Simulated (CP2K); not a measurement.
# AlP under changes of volume

One of the cells (15.173 Å³/atom); the others are scaled copies at fixed shape and fractional positions:

```
CELL_PARAMETERS angstrom
3.11911 0.00000 0.00000
0.00000 3.11911 0.00000
0.00000 0.00000 3.11911
ATOMIC_POSITIONS crystal
Al 0.00000 0.00000 0.00000
P 0.50000 0.50000 0.50000
```

The cell was built by a generator and needn't be a form met in nature.

```yaml
Program: CP2K 2026.2
Functional: PBEsol
Potentials_or_basis: POTENTIAL_UZH Al GTH-PBE-q3, P GTH-PBE-q5; TZVP-MOLOPT-PBE-GTH basis
Density_cutoff: 6123 eV
k_mesh: 9 × 9 × 9
Occupations: fermi-dirac, width 0.0259 eV
Spin: no spin polarisation
```

| volume (Å³/atom) | energy over the lowest point (meV/atom) | pressure (GPa) |
| --- | --- | --- |
| 14.262 | ? | ? |
| 14.566 | 2.69 | 2.6 |
| 14.869 | 0.00 | 0.4 |
| 15.173 | 1.05 | -1.4 |
| 15.476 | 5.20 | -3.0 |
| 15.780 | 12.09 | -4.5 |
| 16.083 | 21.71 | -5.9 |

**Question.** What does the run at 14.262 Å³/atom give?

**Answer.** Energy over the lowest point 9.85 meV/atom; pressure 5.1 GPa.

Worked out: A Birch-Murnaghan fit of order 3 (a polynomial in V^(-2/3)) to the other rows has its minimum at 14.93 Å³/atom with B0 = V·E''(V) = 91 GPa and B' = 4.6. It gives 9.31 meV/atom at 14.262 Å³/atom, against the run's 9.85, and -dE/dV = 4.6 GPa, against 5.1.

Energies are extrapolated to zero smearing.

Caveats: the potentials were made for another functional, which shifts forces and pressure; the basis of atomic orbitals isn't converged, which shifts pressures, moduli and gaps.

Run times: 7 timed runs behind this (PBEsol single point; inputs of 2 atoms) needed 14 to 22 s of wall time each (median 16 s), on one thread of Intel Xeon Platinum 8488C (Sapphire Rapids). Launch command: `OMP_NUM_THREADS=1 cp2k.psmp -i alp_eos.inp -o alp_eos.out`. The hosts were shared, so the times are rough.
